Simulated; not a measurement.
# Trial structures and their relaxed properties

Level of theory: DFT r2SCAN, scalar-relativistic, plane waves, PAW. Settings: cutoff 500 eV, Γ-centred meshes no coarser than 0.19 Å⁻¹ for metals and 0.3 Å⁻¹ for insulators (2π included), Gaussian smearing.

Each formula was placed on the sites of the named type and relaxed at zero pressure without lowering the symmetry. No run is spin-polarised. The smearing is 0.1 eV for metals and 0.01 to 0.02 eV otherwise. Energies over the elements count from the elements' standard structures at the same level (O₂ as a molecule), with no empirical corrections.

For metals, differences of a few meV/atom aren't resolved.

| formula | started on type | final group | a or a / b (Å) | c (Å) | V (Å³/atom) | E over elements (eV/atom) | gap on mesh (eV) |
| --- | --- | --- | --- | --- | --- | --- | --- |
| Zr3O | Ni3Sn (D0_19) | P6_3/mmc | 5.65 | 5.17 | 17.9 | 0.16 | 0.00 |
| Zr3O | Cu3Au (L1_2) | Pm-3m | 4.18 | 4.18 | 18.2 | 0.21 | 0.00 |
| Zr3O | TiAl3 (D0_22) | I4/mmm | 3.71 | 10.74 | 18.5 | 0.10 | 0.00 |
| Zr3O | anti-BiF3 (D0_3) | Fm-3m | 6.63 | 6.63 | 18.2 | 0.40 | 0.00 |
| Zr3O | A15 | Pm-3n | 5.28 | 5.28 | 18.4 | 0.06 | 0.00 |

Cost: 5 of the runs behind this (inputs of 2 to 8 atoms) took 20 s to 8.9 min of wall time each (median 94 s), on 1 to 4 threads of Arm Neoverse V1 (where recorded). Some hosts were shared with other jobs. The program was a development build.
